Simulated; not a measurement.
## Relaxing AlP₃

Level of theory: DFT PBE, scalar-relativistic, plane waves, PAW.

The start puts AlP₃ on the sites of a reported ScCl3 cell (R-3, No. 148), with Al in place of Sc, P in place of Cl, at a guessed volume.

Input of the last, converged step (default PAW datasets):

```yaml
crystal:
  lattice:
    - [2.9621778909, 1.7102142027, 4.6746476345]
    - [-2.9621778909, 1.7102142027, 4.6746476345]
    - [0.0, -3.4204284054, 4.6746476345]
  atoms:
    - { symbol: Al, position: [0.3349581002, 0.3349581002, 0.3349581002] }
    - { symbol: Al, position: [0.6650418998, 0.6650418998, 0.6650418998] }
    - { symbol: P, position: [0.1236038571, 0.46521903, 0.7717859384] }
    - { symbol: P, position: [0.7717859384, 0.1236038571, 0.46521903] }
    - { symbol: P, position: [0.46521903, 0.7717859384, 0.1236038571] }
    - { symbol: P, position: [0.8763961429, 0.53478097, 0.2282140616] }
    - { symbol: P, position: [0.2282140616, 0.8763961429, 0.53478097] }
    - { symbol: P, position: [0.53478097, 0.2282140616, 0.8763961429] }
basis:
  ecutwfc: 420
kpoints:
  mp_grid: { grid: [9, 9, 9] }
hamiltonian:
  xc: pbe
scf:
  occupations: { method: gaussian, width: 0.1 }
output:
  forces: true
  stress: true
  eigenvalues: true
relax:
  adjacent_minimum: "off"
  f_tol: 0.01
  max_steps: 80
  cell: { stress_tol: 0.05 }
```

It can be run as:

```bash
dft run input.yaml --threads 1 --pin off --backend cpu --events-out ev --progress --plain --runs-dir out  # memory cap (--max-ram) not shown
```

The program printed at the end:

```
SCF converged after 3 iterations
Free energy (F): -5608.310199 eV
Harris-Foulkes:  -5608.310199 eV  (|F-HF|=8.08e-10)
Internal energy: -5608.291456 eV  (E = F + TS)
E sigma→0 (E₀):  -5608.300827 eV
Entropy (-TS):   -0.018743 eV (-2.343 meV/atom)
Fermi energy:    8.083859 eV
--- Per-component energies (eV) ---
  E_band       = 62.861300
  E_kinetic    = 466.819000
  E_local      = -399.386922  (includes V_loc(G=0)·N_el)
  E_nonlocal   = 222.545692
  E_hartree    = 123.698912
  E_xc         = -448.021268
  E_vxc        = -422.327486  (∫ρ·V_xc dr)
  E_paw        = -4350.235405  (= ΣΔE_a)
  E_vpaw       = -52.186815  (= ΣTr[D̂ρ^β])
  E_aug_tail   = 0.000016  (compensation charges beyond the density's cutoff)
  E_ewald      = -1223.711482
  E_smearing   = -0.018743  (= −TS)
  E_closure    = 0.000000  (closes the sum)
  Σ components = -5608.310199   (vs F -5608.310199, Δ=0.00e0)
--- Forces (eV/Å), atoms counted from 1 ---
  atom   1  Al     0.00000000     0.00000000     0.00425652
  atom   2  Al     0.00000000     0.00000000    -0.00425652
  atom   3  P      0.00096627    -0.00054488    -0.00096050
  atom   4  P     -0.00001125     0.00110926    -0.00096050
  atom   5  P     -0.00095502    -0.00056438    -0.00096050
  atom   6  P     -0.00096627     0.00054488     0.00096050
  atom   7  P      0.00001125    -0.00110926     0.00096050
  atom   8  P      0.00095502     0.00056438     0.00096050
  max |Σ_I F_I| component: 3.69e-17 eV/Å
--- Stress (GPa, compression-positive) ---
       -0.001536       0.000000       0.000000
        0.000000      -0.001536       0.000000
        0.000000       0.000000      -0.038813
  P = ⅓ Tr σ = -0.0140 GPa (-0.140 kbar)
--- Relaxed structure (5 steps of the walk, 4 accepted, 1 SCFs on fresh bases) ---
  F+E_penalty+E_count = -5608.31019908 eV   max|allowed force component| = 4.257e-3 eV/Å   (the final SCF, on the basis selected at the relaxed cell)
  cell:  # Å, volume = 142.8452 Å³
    - [2.973996, 1.717037, 4.662238]
    - [-2.973996, 1.717037, 4.662238]
    - [0.000000, -3.434075, 4.662238]
  atoms:
    - { symbol: Al, position: [0.335097, 0.335097, 0.335097] }
    - { symbol: Al, position: [0.664903, 0.664903, 0.664903] }
    - { symbol: P, position: [0.123413, 0.467241, 0.770205] }
    - { symbol: P, position: [0.770205, 0.123413, 0.467241] }
    - { symbol: P, position: [0.467241, 0.770205, 0.123413] }
    - { symbol: P, position: [0.876587, 0.532759, 0.229795] }
    - { symbol: P, position: [0.229795, 0.876587, 0.532759] }
    - { symbol: P, position: [0.532759, 0.229795, 0.876587] }
```

Total energies depend on the potentials used, so only differences within one code and one set of settings carry meaning.

The result has space group R-3 (No. 148). Al has 6 P at 2.54–2.59 Å; P is coordinated by 2 P at 2.32 Å, 1 P at 2.47 Å and 2 Al at 2.54–2.59 Å.

Against the elements it lies at 0.09 eV/atom. Energies over the elements count from the elements' standard structures at the same level, with no empirical corrections.

For metals, differences of a few meV/atom aren't resolved.

A structure relaxed within its symmetry needn't be a true minimum.

Cost: 5 timed runs behind this needed 1.9 s to 3.3 min of wall time each (median 8.9 s), on one thread (processor not recorded). For example: PBE single point, 8.9 s; PBE cell relaxation (2 runs), 1.8 to 3.3 min each. Each time covers all that its run computed. The program was a development build.
